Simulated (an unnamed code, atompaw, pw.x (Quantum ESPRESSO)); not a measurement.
# What a changed setting does to a pw.x run (fcc W)

Potential: PAW, atompaw 4.2.0.5, PBEsol; core [Xe] 4f14, reference 5d4 6s1.5 6p0.5; waves: 6s (bound): rc 2.45 bohr; 6s channel at 1.9 Ry: rc 2.45 bohr; 6p (bound): rc 3.00 bohr; 6p channel at 1.4 Ry: rc 3.00 bohr; 5d (bound): rc 3.00 bohr; 5d channel at 0.1 Ry: rc 3.00 bohr; local part: ultrasoft scheme with l = 3 at 0.5 Ry, radius 2.80 bohr; core correction: smooth core density matched at 2.00 bohr; augmentation: besselshape compensation charge, radius 2.60 bohr; PAW radius 3.00 bohr; waves and projectors: custom rrkj gramschmidtortho.

The reference run (k-mesh 14³, cutoffs 40/400 Ry, Fermi–Dirac 0.01 Ry, mixing_beta 0.4, conv_thr 1e-9, no spin) gives -0.84 GPa at 15.995 Å³/atom, where all-electron LAPW gives 0.14 GPa. This run, with its own iteration cap, changes ecutrho/ecutwfc to 1, a wrong or extreme entry chosen on purpose.

```
&control
  calculation='scf', prefix='x', pseudo_dir='./', outdir='./tmp', tstress=.true., disk_io='none'
/
&system
  ibrav=0, nat=1, ntyp=1, ecutwfc=40, ecutrho=40, nbnd=10,
  occupations='smearing', smearing='fd', degauss=0.01
/
&electrons
  conv_thr=1e-09, mixing_beta=0.4, electron_maxstep=70
/
ATOMIC_SPECIES
W 1.0 W.UPF
CELL_PARAMETERS angstrom
  0.00000000 1.99979164 1.99979164
  1.99979164 0.00000000 1.99979164
  1.99979164 1.99979164 0.00000000
ATOMIC_POSITIONS crystal
W 0.0000 0.0000 0.0000
K_POINTS automatic
14 14 14 0 0 0
```

```bash
pw.x < W.scf.in > W.scf.out
```

Question: How does the run end?

Answer: It stops with "set_cutoff: ecutrho <= ecutwfc?!?".

```
Error in routine set_cutoff (1):
     ecutrho <= ecutwfc?!?
```

The run took about 0.5 s on one core of a shared host (AMD EPYC 9R45 96-Core Processor, 96 threads, 376 GiB, load 52).

Quantum ESPRESSO was version 7.5.
